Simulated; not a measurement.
**Structure optimisation: silicon, bcc**

Theory: DFT, PBE, plane waves (420 eV) with PAW, scalar-relativistic.

k-point mesh 14×14×14, Fermi-Dirac smearing 0.1 eV, no spin polarisation. Cell and atoms relax.

Starting structure:

```xyz
1
Lattice="-1.5541 1.5541 1.5541 1.5541 -1.5541 1.5541 1.5541 1.5541 -1.5541" Properties=species:S:1:pos:R:3 pbc="T T T"
Si    0.0000    0.0000    0.0000
```

Task: The pressure at the start is -2.4 GPa. By how much does the volume change?

Result: From 15.02 to 14.61 Å³ per atom, -2.7 %. The final cell has a = 3.080 Å.

Task: How much energy does the relaxation gain?

Result: 3.1 meV per atom.

Run time: the PBE relaxation behind this needed 4.8 s on one thread of Intel Xeon Platinum 8259CL (Skylake/Cascade Lake). The host was shared, so the time is rough. The program was a development build.
